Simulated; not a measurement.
The elements of this relaxed trial crystal are hidden behind letters.

```
lattice vectors (Å)
   2.9306    0.0000    0.0000
  -1.4653    2.5380    0.0000
   0.0000    0.0000   14.5895
fractional positions
X 0.0000 0.0000 0.0000
Z 0.3333 0.6667 0.8218
Z 0.6667 0.3333 0.6607
Z 0.0000 0.0000 0.5000
Z 0.3333 0.6667 0.3393
Z 0.6667 0.3333 0.1782
Q 0.0000 0.0000 0.7410
Q 0.3333 0.6667 0.5803
Q 0.6667 0.3333 0.4197
Q 0.0000 0.0000 0.2590
Q 0.3333 0.6667 0.1011
Q 0.6667 0.3333 0.8989
```

Computed with DFT PBE, scalar-relativistic, plane waves, PAW. The final run on the 12-atom cell used 420 eV, a Γ-centred 12×12×4 mesh, 0.10 eV smearing and no spin polarisation.

```
Space group                                 : P-3m1 (No. 164)
Conventional cell                           : a = 2.931 Å, c = 14.589 Å
Volume per atom                             : 9.04 Å³
Density                                     : 6.08 g/cm³
Energy over the elements                    : −1.19 eV/atom
Gap on the 12×12×4 mesh of the 12-atom cell : 0 eV (a metal)
```

Energies are uncorrected and count from the elements' standard states at the same level.

Task: X is a d-block element of period 6, Z is a p-block element of period 3 and Q is a p-block element of period 2. Which elements are they?

Result: X = Hf, Z = Al, Q = N, so the formula is HfAl5N6. Density times volume gives a mean mass of 6.08 × 9.04/1.6605 = 33.1 u per atom, and this set has 33.1 u. Hf has 6 N at 2.24 Å, 6 Hf at 2.93 Å and 6 Al at 3.10 Å; around Al on a site of symmetry 3m lie 6 N at 2.03–2.06 Å, 9 Al at 2.90–2.93 Å and 3 Hf at 3.10 Å; N on its first site has 6 Al at 2.06 Å; 4 more sites not described. Other sets within the hints have nearly the same mass, so mass alone doesn't settle it; this one was computed.

These runs have no spin–orbit coupling, which can matter for Hf. Symmetry constrained the relaxation, so the result can be a saddle point.

Wall time of the runs with 12 atoms in the input, where recorded: PBE single point, 7.1 s; PBE cell relaxation (3 runs), 20 s to 3.4 min each. They ran on one thread of Intel Xeon at 2.5 GHz (Skylake/Cascade Lake). Launch command: `dft run input.yaml --threads 1 --pin off --max-ram 2560MiB --backend cpu --events-out ev --progress --plain --runs-dir out`. Each time covers all that its run computed. The hosts were shared with other jobs. The program was a development build.
